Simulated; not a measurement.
All numbers below come from DFT PBE, scalar-relativistic, plane waves, PAW. Settings: cutoff 420 eV, Γ-centred meshes spaced at most about 0.3 Å⁻¹, and about 0.25 Å⁻¹ or finer for metals (2π included), Gaussian smearing. No spin polarisation.

All energies are static (0 K, no zero-point motion).

**Question.** Order these relaxed structures of YbCu2Te4 by energy, lowest first, with the energy over the lowest of them.
A.

Space group I-42m (No. 121). a = 6.732 Å, b = 6.732 Å, c = 7.627 Å, α = 90.00°, β = 90.00°, γ = 90.00°
```
atom  site  symmetry       x       y       z
  Yb    2a      -42m  0.0000  0.0000  0.0000
  Cu    4c      222. 0.5000  0.0000  0.0000
  Te    8i       ..m  0.2991  0.2991  0.1454
```

B.

Space group I-42m (No. 121). a = 5.879 Å, b = 5.879 Å, c = 12.301 Å, α = 90.00°, β = 90.00°, γ = 90.00°
| atom | site | symmetry | x | y | z |
| --- | --- | --- | --- | --- | --- |
| Yb | 2b | -42m | 0.5000 | 0.5000 | 0.0000 |
| Cu | 4d | -4.. | 0.0000 | 0.5000 | 0.2500 |
| Te | 8i | ..m | 0.6865 | 0.6865 | 0.3624 |

C.

Space group P-3m1 (No. 164). a = 5.085 Å, b = 5.085 Å, c = 8.966 Å, α = 90.00°, β = 90.00°, γ = 120.00°
```tsv
atom	site	symmetry	x	y	z
Yb	1a	-3m.	0.0000	0.0000	0.0000
Cu	2d	3m.	0.3333	0.6667	0.1666
Te	2d	3m.	0.3333	0.6667	0.8662
Te	2d	3m.	0.3333	0.6667	0.4561
```

**Answer.** A (0 meV/atom), B (40 meV/atom), C (57 meV/atom). Counting Te atoms around Cu and Yb (those within 1.25 times the shortest such distance or 1.15 times the sum of covalent radii; a plus sign parts nearer from farther groups): A has Yb 8, Cu 4; B has Yb 4, Cu 4; C has Yb 6, Cu 2+3. All come from invented guesses. The lowest form computed isn't among them: it has space group Cmmm (No. 65), 30.9 Å³/atom and lies 55 meV/atom below the best shown.

The k mesh leaves some 4 meV/atom of noise in the energy of each metallic cell. These runs have no spin–orbit coupling, which can matter for Te. In such compounds of Cu and Yb a zero gap at this level may well be an artefact, since no Hubbard U is applied. Cells relaxed within their symmetry can be saddle points. Some types were kept out of the candidates beforehand, so the set may lack a known form.
